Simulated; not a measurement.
An input:

```yaml
crystal:
  lattice:
    - [2.699090687, 0.0, 0.0]
    - [-1.3495453435, 2.337481102, 0.0]
    - [0.0, 0.0, 9.7774201716]
  atoms:
    - { symbol: V, position: [0.0, 1.0, 0.0] }
    - { symbol: V, position: [0.0, 1.0, 0.5] }
    - { symbol: V, position: [0.3333333333, 0.6666666667, 0.25] }
    - { symbol: V, position: [0.6666666667, 0.3333333333, 0.75] }
hamiltonian:
  xc: blyp
  pseudopotentials:
    kind: paw
    paw:
      V: "pseudopotentials/V.paw"
basis:
  ecutwfc: 420
  fft_grid_basis: typed
kpoints:
  mp_grid: { grid: [15, 15, 4], shift: [0, 0, 0] }
magnetization:
  spin_polarized: false
scf:
  occupations: { method: fermi_dirac, width: 0.1 }
  lower_state_search: "off"
output:
  stress: true
```

Output

```
Engine: dft, x86_64-unknown-linux-gnu
Pseudopotentials: kind: paw
Pseudopotential: V, paw, valence charge 13, recommended cutoff 420 eV (normal) 
Functional definition: BLYP
  parameter beta = 0.0042
  parameter a = 0.04918
  parameter b = 0.132
  parameter c = 0.2533
  parameter d = 0.349
  exchange = b88_x(beta = beta)
  correlation = lyp_c(a = a, b = b, c = c, d = d)
Crystal: 4 atoms, lattice volume = 61.686 Å³
Basis set: ecut = 420 eV, 1239 PW (Γ), exchange–correlation on 40×40×144 points (8 copies of the dense FFT grid, shifted against one another)
Bands: 32, of which v1, the nominal top of the filled ones, is band 26 counted from 1 (25 counted from 0)
Symmetry: 24 space group operations
Space group: P63/mmc (ITA 194), of the structure as read, at distance tolerance 4.0e-5 Å
k-points: 81 of 900
Non-local potential: V, projectors of the file, l = 0: 3, l = 1: 2, l = 2: 3, l = 3: 1
PAW form: soft (Blöchl's): semilocal exchange-correlation on the pseudo side does not see the compensation charge
PAW frozen core: V, regenerated for the run's functional, and the local potential with it (the file was generated under x = pbe(κ = 0.804, μ = 0.2195149727645171), c = pbe(β = 0.06672455060314922))
PAW one-centre angular grid: V, 590 points (default); XC on 64 Gauss nodes
Initial density: superposition of atomic densities (neutral atoms: chi_scale 0, normalization atom), corrected by the library's trained network
Initial wavefunctions: pseudopotential atomic-orbital guess
Functional: x = b88, c = lyp
SCF iter   1: F=—  HF=-11674.861581 eV  |F-HF|=—  |Δ(HF+E_count)|=         —  Δρ=2.21e-2  dr2=3.27e-1  ethr=1.77e-3  ⟨swp⟩=3.7  Hψ=17350  notcnv=0
automatic band count: the SCF goes on with 38 bands, as 32 were too few: the levels above may hold too much charge
SCF iter   2: F=—  HF=-11674.809877 eV  |F-HF|=—  |Δ(HF+E_count)|=   5.17e-2  Δρ=1.15e-2  dr2=1.15e-1  ethr=6.29e-4  ⟨swp⟩=2.0  Hψ=4401  notcnv=0  defer=3
SCF iter   3: F=—  HF=-11674.794594 eV  |F-HF|=—  |Δ(HF+E_count)|=   1.53e-2  Δρ=2.18e-3  dr2=3.88e-3  ethr=2.21e-4  ⟨swp⟩=2.0  Hψ=4519  notcnv=0  defer=3
SCF iter   4: F=—  HF=-11674.794657 eV  |F-HF|=—  |Δ(HF+E_count)|=   6.23e-5  Δρ=6.49e-4  dr2=7.49e-4  ethr=7.46e-6  ⟨swp⟩=2.0  Hψ=3764  notcnv=0  defer=3
SCF iter   5: F=—  HF=-11674.794612 eV  |F-HF|=—  |Δ(HF+E_count)|=   4.49e-5  Δρ=1.82e-4  dr2=2.50e-5  ethr=1.44e-6  ⟨swp⟩=1.0  Hψ=3077  notcnv=0  defer=3
SCF iter   6: F=—  HF=-11674.794611 eV  |F-HF|=—  |Δ(HF+E_count)|=   8.32e-7  Δρ=4.70e-5  dr2=1.31e-6  ethr=4.81e-8  ⟨swp⟩=2.0  Hψ=3884  notcnv=0  defer=3
SCF iter   7: F=-11674.794611 eV  HF=-11674.794611 eV  |F-HF|=8.22e-10  |Δ(HF+E_count)|=   1.43e-7  Δρ=9.14e-6  dr2=3.34e-8  ethr=1.92e-10  ⟨swp⟩=2.3  Hψ=9456  notcnv=0
SCF 1 converged in 7 iterations: F = -11674.794611 eV  dr2 = 3.34e-8
SCF converged after 7 iterations
Free energy (F): -11674.794611 eV
Harris-Foulkes:  -11674.794611 eV  (|F-HF|=8.22e-10)
Internal energy: -11674.542391 eV  (E = F + TS)
E sigma→0 (E₀):  -11674.668501 eV
Entropy (-TS):   -0.252219 eV (-63.055 meV/atom)
Fermi energy:    14.815540 eV
--- Per-component energies (eV) ---
  E_band       = -678.900648
  E_kinetic    = 1335.181147
  E_local      = -3991.567468  (includes V_loc(G=0)·N_el)
  E_nonlocal   = -180.200059
  E_hartree    = 1794.960922
  E_xc         = -509.686397
  E_vxc        = -644.407635  (∫ρ·V_xc dr)
  E_paw        = -4485.185523  (= ΣΔE_a)
  E_vpaw       = -787.815211  (= ΣTr[D̂ρ^β])
  E_aug_tail   = 0.001059  (compensation charges beyond the density's cutoff)
  E_ewald      = -5638.109602
  E_core_change = 0.063530  (= ΣΔE_core)
  E_smearing   = -0.252219  (= −TS)
  E_closure    = -0.000000  (closes the sum)
  Σ components = -11674.794611   (vs F -11674.794611, Δ=0.00e0)
--- Stress (GPa, compression-positive) ---
      -10.539989       0.000000      -0.000000
        0.000000     -10.539989      -0.000000
        0.000000      -0.000000     -10.193729
  P = ⅓ Tr σ = -10.4246 GPa (-104.246 kbar)
```

Timing: the BLYP equation of state behind this (4 atoms in its input) needed 5.8 s of wall time on 2 threads of Intel Xeon Platinum 8259CL (Skylake/Cascade Lake). The host was shared, so the time is rough. The program was a development build.
